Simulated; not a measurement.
# HfPt (CsCl type): equation of state

The task here is to estimate one member of a computed series from the others.

Program: an electronic-structure code. Level of theory: DFT PBE, scalar-relativistic, plane waves, PAW. These are calculated values, not measurements.

## The structure to begin with

The structure is cubic, space group Pm-3m (No. 221). The conventional cell has a = 3.333 Å, b = 3.333 Å, c = 3.333 Å, α = 90.00°, β = 90.00°, γ = 90.00°. Hf (site symmetry m-3m) is surrounded by 8 Pt at 2.89 Å. Pt (site symmetry m-3m) is surrounded by 8 Hf at 2.89 Å.

Coordinates:

```
CELL_PARAMETERS angstrom
3.33313 0.00000 0.00000
0.00000 3.33313 0.00000
0.00000 0.00000 3.33313
ATOMIC_POSITIONS crystal
Hf 0.00000 0.00000 0.00000
Pt 0.50000 0.50000 0.50000
```

This cell comes from an earlier session at PBE: 18.515 Å³/atom at 0.06 GPa, on a 10×10×10 mesh.

Volume factors to run: 0.980, 1.020, 0.960, 1.040, 1.070, 1.100, 0.945.

The first run:

input.yaml

```yaml
crystal:
  lattice:
    - [3.3107591879, 0.0, 0.0]
    - [0.0, 3.3107591879, 0.0]
    - [0.0, 0.0, 3.3107591879]
  atoms:
    - { symbol: Hf, position: [0.0, 0.0, 0.0] }
    - { symbol: Pt, position: [0.5, 0.5, 0.5] }
basis:
  ecutwfc: 420
  ecutrho_ratio: 4
kpoints:
  mp_grid: { grid: [10, 10, 10] }
hamiltonian:
  xc: pbe
scf:
  occupations: { method: gaussian, width: 0.05 }
output:
  forces: true
  stress: true
  eigenvalues: true
```

On the command line:

```
> dft run input.yaml --threads 2 --pin off --max-ram 2662MiB --backend cpu --events-out ev --progress --plain --runs-dir out
```

Among the steps run: Scaling the volume by 0.980; Scaling the volume by 1.020; At 0.960 of the relaxed volume; At 1.040 of the relaxed volume; At 1.070 of the relaxed volume; At 1.100 of the relaxed volume; Volume × 0.945.

One of the session's tables, all rows but one given; the rest of the session is left out.

It belongs to the step «The fit». 

| volume (Å³/atom) | energy (meV/atom) | pressure (GPa) |
| --- | --- | --- |
| 17.497 | 35.58 | 11.61 |
| 17.775 | 18.43 | 8.13 |
| 18.145 | 4.53 | 3.88 |
| 18.515 | 0.00 | 0.06 |
| 18.885 | 3.88 | -3.36 |
| 19.256 | ? | ? |
| 19.811 | 44.75 | -10.42 |
| 20.367 | 87.06 | -13.78 |

Estimate the missing values for volume (Å³/atom) = 19.256.

Worked estimate for «energy (meV/atom)». A straight line through the neighbours (18.885, 3.88) and (19.811, 44.75) gives 3.88 + (44.75 − 3.88) × (19.256 − 18.885) / (19.811 − 18.885) = 20.25; a parabola fitted to 4 rows on both sides gives 15.67.

**Answer.** energy (meV/atom): 15.25; pressure (GPa): -6.43. In «energy (meV/atom)» the line misses by +5.00 and the parabola by +0.42.

Run times: 8 of the runs behind this (PBE single point; inputs of 2 atoms) took 1.2 to 8.9 s of wall time each (median 1.3 s), on 2 threads of Arm Neoverse V2. The hosts were shared, and the program was a development build.
